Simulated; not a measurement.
All numbers below come from DFT PBE, scalar-relativistic, plane waves, PAW. Settings: cutoff 420 eV, Γ-centred meshes spaced at most about 0.3 Å⁻¹ (2π included), Gaussian smearing. No spin polarisation in the final relaxations.

These are static total energies at zero pressure.

Two forms of LiBH4 were relaxed alike.

1.

```
CELL_PARAMETERS angstrom
7.25739 0.00000 0.00000
0.00000 7.25739 0.00000
0.00000 0.00000 4.14326
ATOMIC_POSITIONS crystal
Li 0.69318 0.69318 0.50000
Li 0.19318 0.80682 0.25000
Li 0.30682 0.30682 0.00000
Li 0.80682 0.19318 0.75000
B 0.80005 0.80005 0.00000
B 0.30005 0.69995 0.75000
B 0.19995 0.19995 0.50000
B 0.69995 0.30005 0.25000
H 0.64526 0.81853 0.11348
H 0.18147 0.35474 0.38652
H 0.81853 0.64526 0.88652
H 0.35474 0.18147 0.61348
H 0.41593 0.67980 0.53767
H 0.08407 0.17980 0.71233
H 0.67980 0.41593 0.46233
H 0.82020 0.91593 0.78767
H 0.91593 0.82020 0.21233
H 0.58407 0.32020 0.03767
H 0.32020 0.58407 0.96233
H 0.14526 0.68147 0.63652
H 0.68147 0.14526 0.36348
H 0.31853 0.85474 0.86348
H 0.85474 0.31853 0.13652
H 0.17980 0.08407 0.28767
```

2.

```
CELL_PARAMETERS angstrom
4.07418 0.00000 0.00000
0.00000 7.25155 0.00000
-0.08206 0.00000 6.92434
ATOMIC_POSITIONS crystal
Li 0.40052 0.34169 0.41880
Li 0.09918 0.16038 0.91626
Li 0.90082 0.66038 0.08374
Li 0.59948 0.84169 0.58120
B 0.86659 0.15219 0.52889
B 0.63379 0.34745 0.02678
B 0.36621 0.84745 0.97322
B 0.13341 0.65219 0.47111
H 0.08260 0.15382 0.40826
H 0.29077 0.69274 0.91862
H 0.79606 0.30627 0.58661
H 0.58240 0.84643 0.09696
H 0.54539 0.44082 0.16471
H 0.45461 0.94082 0.83529
H 0.37139 0.58040 0.55169
H 0.62861 0.08040 0.44831
H 0.95270 0.05458 0.66529
H 0.04730 0.55458 0.33471
H 0.86941 0.42297 0.95078
H 0.41760 0.34643 0.90304
H 0.20394 0.80627 0.41339
H 0.70923 0.19274 0.08138
H 0.91740 0.65382 0.59174
H 0.13059 0.92297 0.04922
```

Problem. Which is lower in energy, and by how much?

Solution. Cell 2 is lower, by 8 meV/atom. Cell 1 has space group P4_12_12 (No. 92), 9.1 Å³/atom and a gap of 6.55 eV on its mesh; cell 2 has space group P2_1 (No. 4), 8.5 Å³/atom and a gap of 6.19 eV. Counting H atoms around B and Li (those within 1.25 times the shortest such distance or 1.15 times the sum of covalent radii; a plus sign parts nearer from farther groups), cell 1 has Li 4+2, B 4 and cell 2 has Li 6, B 4. The denser one is the lower, and pressure would at first widen the difference. In cell 1, Li is surrounded by 2 H at 1.87 Å, 2 H at 2.02 Å, 2 H at 2.21 Å and 2 B at 2.34 Å; B has 4 H at 1.23 Å and 2 Li at 2.34 Å; H on its first site has 1 B at 1.23 Å and 1 Li at 1.87 Å; 1 more site not described. In cell 2, around Li on its first site lie 4 H at 1.88–2.00 Å and 2 H at 2.12–2.18 Å; B on its first site has 4 H at 1.22–1.23 Å; H on its first site is surrounded by 1 B at 1.22 Å and 1 Li at 1.88 Å; 9 more sites not described. Both come from invented guesses. The part of the Crystallography Open Database at hand lists LiBH4 in space groups No. 40, 62, 186; no cell shown has one of them.

Kohn–Sham gaps at this level usually fall short of measured ones. With hydrogen, zero-point motion can shift such differences by 10 meV/atom or more. Cells relaxed within their symmetry can be saddle points. The P2_1 cell of LiBH4 came from shaking the P4_12_12 one.

Run times: of two of the runs behind this (PBE cell relaxation; inputs of 24 atoms), the shorter took 39 s of wall time and the longer 2.6 min, on one thread of Intel Xeon Platinum 8488C (Sapphire Rapids). Launch command: `dft run input.yaml --threads 1 --pin off --max-ram 2560MiB --backend cpu --events-out ev --progress --plain --runs-dir out`. The hosts were shared, and the program was a development build.
